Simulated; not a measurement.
Level of theory: DFT PBE, scalar-relativistic, plane waves, PAW. All cells share a 420 eV cutoff and Γ-centred k meshes spaced at most about 0.3 Å⁻¹ (about 0.25 or finer for metals, 2π included). No spin polarisation.

Each guess is relaxed in cell and atoms at zero pressure, on a coarse mesh first where it starts far from rest and then on a converged one. The steps can't lower the symmetry of the start, but it can rise. Energies are static (0 K, no zero-point motion).

Two unrelaxed guesses for CdSe3S:

A.

```cif
data_structure
_symmetry_space_group_name_H-M 'P-6m2'
_symmetry_Int_Tables_number 187
_cell_length_a 4.8328
_cell_length_b 4.8328
_cell_length_c 6.0389
_cell_angle_alpha 90.000
_cell_angle_beta 90.000
_cell_angle_gamma 120.000
_cell_volume 122.15
loop_
_atom_site_label
_atom_site_type_symbol
_atom_site_symmetry_multiplicity
_atom_site_Wyckoff_symbol
_atom_site_fract_x
_atom_site_fract_y
_atom_site_fract_z
_atom_site_occupancy
Cd1 Cd 1 a 0.00000 0.00000 0.00000 1
Se1 Se 2 h 0.33333 0.66667 0.74495 1
Se2 Se 1 b 0.00000 0.00000 0.50000 1
S1 S 1 f 0.66667 0.33333 0.50000 1
```

B.

```cif
data_structure
_symmetry_space_group_name_H-M 'Pm-3m'
_symmetry_Int_Tables_number 221
_cell_length_a 4.7498
_cell_length_b 4.7498
_cell_length_c 4.7498
_cell_angle_alpha 90.000
_cell_angle_beta 90.000
_cell_angle_gamma 90.000
_cell_volume 107.16
loop_
_atom_site_label
_atom_site_type_symbol
_atom_site_symmetry_multiplicity
_atom_site_Wyckoff_symbol
_atom_site_fract_x
_atom_site_fract_y
_atom_site_fract_z
_atom_site_occupancy
Cd1 Cd 1 a 0.00000 0.00000 0.00000 1
Se1 Se 3 c 0.00000 0.50000 0.50000 1
S1 S 1 b 0.50000 0.50000 0.50000 1
```

Task: Where do they end, and which end is lower?

Result: A ends lower, by 162 meV/atom. A: P-6m2 at 24.4 Å³/atom → P-6m2 at 27.9 Å³/atom; B: Pm-3m at 21.4 Å³/atom → Pm-3m (antiperovskite type) at 23.5 Å³/atom. Counting Cd or Se atoms around S (for each partner element, those within 1.25 times its shortest distance or 1.15 times the sum of covalent radii, where it is the nearest in units of that sum or under 1.3), the end of A has S 3 and the end of B has S 6. The end of A holds Se–Se pairs (shortest 2.60 Å); in the end of B the shortest Se–Se distance is 3.46 Å. End of A. Conventional cell: a = 4.278 Å, c = 8.806 Å. Around Cd lie 6 Se at 2.79 Å; Se on a site of symmetry 3m has 1 Se at 2.60 Å and 3 Cd at 2.79 Å; around S lie 3 Se at 2.47 Å; 1 more site not described. End of B. Conventional cell: a = 4.899 Å. Around Cd lie 12 Se at 3.46 Å; Se has 2 S at 2.45 Å, 4 Cd at 3.46 Å and 8 Se at 3.46 Å; S is surrounded by 6 Se at 2.45 Å.

Ends held by symmetry can be saddle points. Neither end is the lowest form computed: that has space group P4mm (No. 99) and lies 9 meV/atom below the better end. Even the lowest of the cells shown lies +0.24 eV/atom against the elements. No dispersion correction is applied, so the spacing and binding between layers, chains or molecules are poorly described (P-6m2), and this can change margins and order among such cells. Some structure types and database cells were kept out of the candidates from the start, so a known form may be missing.
